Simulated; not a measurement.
# Cu2O: a single-point run

Wanted: a converged single-point run for Cu2O, and a check of what comes out. The structure is shown as the input types it. The cell is built on a prototype (antifluorite) and needn't be the phase found in nature.

Program: an electronic-structure code. Level of theory: density functional or hybrid calculation with the settings of its input, plane waves (as first typed). These are calculated values, not measurements.

3 further runs of the same task are left out: 3 that didn't finish.

**1. The system as given**

The structure is cubic, space group Fm-3m (No. 225). The conventional cell has a = 5.093 Å, b = 5.093 Å, c = 5.093 Å, α = 90.00°, β = 90.00°, γ = 90.00°. O (site symmetry m-3m) has 8 Cu at 2.21 Å as nearest neighbours. Cu (site symmetry -43m) is surrounded by 4 O at 2.21 Å.

Coordinates:

```
O Cu
1.0
     0.00000    2.54628    2.54628
     2.54628    0.00000    2.54628
     2.54628    2.54628    0.00000
O Cu
1 2
Direct
  0.00000 0.00000 0.00000
  0.25000 0.25000 0.25000
  0.75000 0.75000 0.75000
```

**2. The run**

input.yaml

```yaml
crystal:
  lattice:
    - [0.0, 2.5462829316, 2.5462829316]
    - [2.5462829316, 0.0, 2.5462829316]
    - [2.5462829316, 2.5462829316, 0.0]
  atoms:
    - { symbol: O, position: [0.0, 0.0, 0.0] }
    - { symbol: Cu, position: [0.25, 0.25, 0.25] }
    - { symbol: Cu, position: [0.75, 0.75, 0.75] }
kpoints:
  mp_grid: { grid: [4, 4, 4] }
hamiltonian:
  xc: hse06
scf:
  occupations: { method: fermi_dirac, width: 0.02 }
  n_extra_bands: 4
  mixing: { beta: 0.005 }
  max_iter: 61
output:
  forces: true
  stress: true
  eigenvalues: true
```

Started as:

```
$ dft run input.yaml --threads 4 --pin off --max-ram 3686MiB --backend cpu --events-out ev --progress --plain --runs-dir out
```

**Question.** How will this run end, and is anything wrong with its input?

This run ends as converged, with warnings (filled band counts differ across k points, stress exchange threshold loose, stress scf threshold loose). Its log warns: «output.stress: scf.convergence.dr2_threshold = 1e-7 eV (the SCF's general default) is looser than the 3e-10 eV advised for a printed stress (1e-10 eV for each atom of the ...»

In the input, scf.mixing.beta is 0.005. What could go wrong: mixing too weak. The residual crept for many cycles and then fell at once, which so weak a step can't do by itself: the program changed its mixing.

The test: delete scf.mixing.beta (the default then holds).

Of two timed runs behind this (inputs of 3 atoms), the shorter took 5.7 s of wall time and the longer 6 s, on 4 threads (processor not recorded). Among them: HSE06 single point, 5.7 s. The program was a development build.
